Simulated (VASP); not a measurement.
Input of a VASP 6.6.1 run:

File POSCAR:

```
Mg7InF16
1.0
    0.0000000000      5.0123390000      5.0123390000
    5.0123390000      0.0000000000      5.0123390000
    5.0123390000      5.0123390000      0.0000000000
In Mg F
1 7 16
Direct
    0.5000000000      0.0000000000      0.0000000000
    0.0000000000      0.5000000000      0.5000000000
    0.0000000000      0.0000000000      0.5000000000
    0.5000000000      0.5000000000      0.0000000000
    0.0000000000      0.5000000000      0.0000000000
    0.5000000000      0.0000000000      0.5000000000
    0.0000000000      0.0000000000      0.0000000000
    0.5000000000      0.5000000000      0.5000000000
    0.3364628981      0.4906113056      0.8364628981
    0.8288880964      0.0133357107      0.3288880964
    0.5118748780      0.8281944532      0.3382673995
    0.0136481097      0.3281806292      0.8324485989
    0.8257226621      0.3281806292      0.5136481097
    0.3216632693      0.8281944532      0.0118748780
    0.3324485989      0.3281806292      0.3257226621
    0.8382673995      0.8281944532      0.8216632693
    0.1617326005      0.1718055468      0.1783367307
    0.6675514011      0.6718193708      0.6742773379
    0.6783367307      0.1718055468      0.9881251220
    0.1742773379      0.6718193708      0.4863518903
    0.9863518903      0.6718193708      0.1675514011
    0.4881251220      0.1718055468      0.6617326005
    0.1711119036      0.9866642893      0.6711119036
    0.6635371019      0.5093886944      0.1635371019
```

INCAR.step1

```
SYSTEM = Mg7InF16
ALGO     = Normal         ! electronic algorithm
EDIFF    = 1E-4           ! SCF threshold, eV
ENCUT    = 520            ! plane-wave cutoff, eV
GGA      = PE             ! functional
ISMEAR   = -1             ! smearing method
LASPH    = .True.         ! aspherical terms in the spheres
LCHARG   = .False.        ! write CHGCAR
LREAL    = Auto         
LWAVE    = .True.         ! write WAVECAR
NBANDS   = 88             ! bands
NELECT   = 138.0        
NELM     = 80             ! most SCF steps
PREC     = Accurate       ! precision mode
SIGMA    = 0.01           ! smearing width, eV
```

Contents of INCAR.step2:

```
SYSTEM = Mg7InF16
ALGO     = Normal         ! electronic algorithm
EDIFF    = 1E-8           ! SCF threshold, eV
ENCUT    = 520            ! plane-wave cutoff, eV
ISIF     = 2              ! what is computed and relaxed
ISMEAR   = -1             ! smearing method
ISTART   = 1            
LASPH    = .True.         ! aspherical terms in the spheres
LCHARG   = .False.        ! write CHGCAR
LEFG     = .True.       
LMIXTAU  = .True.       
LREAL    = Auto         
LWAVE    = .False.        ! write WAVECAR
METAGGA  = R2SCAN         ! meta-GGA
NBANDS   = 88             ! bands
NELECT   = 138.0        
NELM     = 80             ! most SCF steps
PREC     = Accurate       ! precision mode
SIGMA    = 0.01           ! smearing width, eV
```

Contents of KPOINTS:

```
k-points
0
Gamma
  3 3 3
  0 0 0
```

Potentials or basis: VASP PAW PBE potentials, release 64 (In_d, Mg, F).

Launch:

```console
$ cat potpaw_PBE.64/In_d/POTCAR potpaw_PBE.64/Mg/POTCAR potpaw_PBE.64/F/POTCAR > POTCAR
$ cp INCAR.step1 INCAR
$ mpirun -np 1 vasp_std > vasp.out
$ cp INCAR.step2 INCAR
$ mpirun -np 1 vasp_std > vasp.out
```

Q: What does it give for the largest force?

A: 0.048 eV/Å.

Q: What does it give for the band gap on the k mesh?

A: 6.02 eV, direct.

Forces on the atoms (eV/Å):
```
In   0.000  0.000  0.000
Mg   0.000  0.000  0.000
Mg   0.000  0.000  0.000
Mg   0.000  0.000  0.000
Mg   0.000  0.000  0.000
Mg   0.000  0.000  0.000
Mg   0.000  0.000  0.000
Mg   0.000  0.000  0.000
F   -0.028  0.028 -0.028
F   -0.010  0.010 -0.010
F    0.008 -0.021 -0.002
F    0.011  0.014 -0.002
F   -0.002 -0.011 -0.014
F   -0.002 -0.008  0.021
F   -0.014  0.002  0.011
F    0.021  0.002  0.008
F   -0.021 -0.002 -0.008
F    0.014 -0.002 -0.011
F    0.002  0.008 -0.021
F    0.002  0.011  0.014
F   -0.011 -0.014  0.002
F   -0.008  0.021  0.002
F    0.010 -0.010  0.010
F    0.028 -0.028  0.028
```

Caveat: the cell carries a net charge on a neutralising background, which shifts energy and pressure; the cell is charged against a uniform background, so pressure and absolute levels hang on convention; the PAW data sets were made with another functional, which shifts forces and pressure a little; spin-orbit coupling is left out, which moves the levels of the heavy elements. r2SCAN opens gaps a little over a GGA but as a rule still falls short of measured ones.

Cost: the VASP run behind this (24 atoms in its input) took 10 min (wall time) on one MPI rank of Intel Xeon 6975P-C (Granite Rapids). The host was shared with other jobs, which can slow a run.
